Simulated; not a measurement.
**ScF3: relaxed-ion elastic tensor**

These are results of DFT PBE, scalar-relativistic, plane waves, PAW, not measurements. Settings: 420 eV plane-wave cutoff, Γ-centred 6×6×4 mesh, fixed occupations. No spin polarisation.

Equilibrium structure at this level:
```yaml
crystal:
  lattice:
    - [5.33756, 0.00000, 0.00000]
    - [-2.66878, 4.62246, 0.00000]
    - [0.00000, 0.00000, 9.68005]
  atoms:
    - { symbol: Sc, position: [0.00000, 0.00000, 0.50000] }
    - { symbol: Sc, position: [0.00000, 0.00000, 0.00000] }
    - { symbol: Sc, position: [0.66667, 0.33333, 0.25000] }
    - { symbol: Sc, position: [0.33333, 0.66667, 0.75000] }
    - { symbol: F, position: [0.93676, 0.66318, 0.37724] }
    - { symbol: F, position: [0.72643, 0.06324, 0.37724] }
    - { symbol: F, position: [0.33682, 0.27357, 0.37724] }
    - { symbol: F, position: [0.66318, 0.72643, 0.62276] }
    - { symbol: F, position: [0.27357, 0.93676, 0.62276] }
    - { symbol: F, position: [0.06324, 0.33682, 0.62276] }
    - { symbol: F, position: [0.72643, 0.66318, 0.12276] }
    - { symbol: F, position: [0.93676, 0.27357, 0.12276] }
    - { symbol: F, position: [0.33682, 0.06324, 0.12276] }
    - { symbol: F, position: [0.66318, 0.93676, 0.87724] }
    - { symbol: F, position: [0.06324, 0.72643, 0.87724] }
    - { symbol: F, position: [0.27357, 0.33682, 0.87724] }
```

It was reached by relaxing an invented guess, and it needn't be the stable form of this composition.

Task: Give the relaxed-ion elastic constants (GPa, Voigt order xx yy zz yz xz xy, on the Cartesian axes of the cell above).

Result:
C11 = 46.8, C12 = 5.0, C13 = 17.9, C15 = 0.2, C22 = 46.8, C23 = 17.9, C25 = -0.2, C33 = 83.8, C44 = 52.6, C46 = -0.2, C55 = 52.6, C66 = 20.9 GPa; the others vanish.

Task: Is the crystal stable against homogeneous strain?

Result: Yes: the least eigenvalue of the tensor is 20.9 GPa.

Task: And the moduli of a polycrystal (Hill averages)?

Result: B = 27 GPa, G = 31 GPa, E = 67 GPa, ν = 0.08.

The PBE elastic-constant run behind this (16 atoms in its input) needed 11 min (wall time) on 4 threads of Arm Neoverse V1, with a peak memory of 1.5 GiB. Command: `dft run input.yaml --threads 4 --pin off --max-ram 8192MiB --backend cpu --events-out ev --progress --plain --runs-dir out`. The host was shared, so the time is rough. The program was a development build.
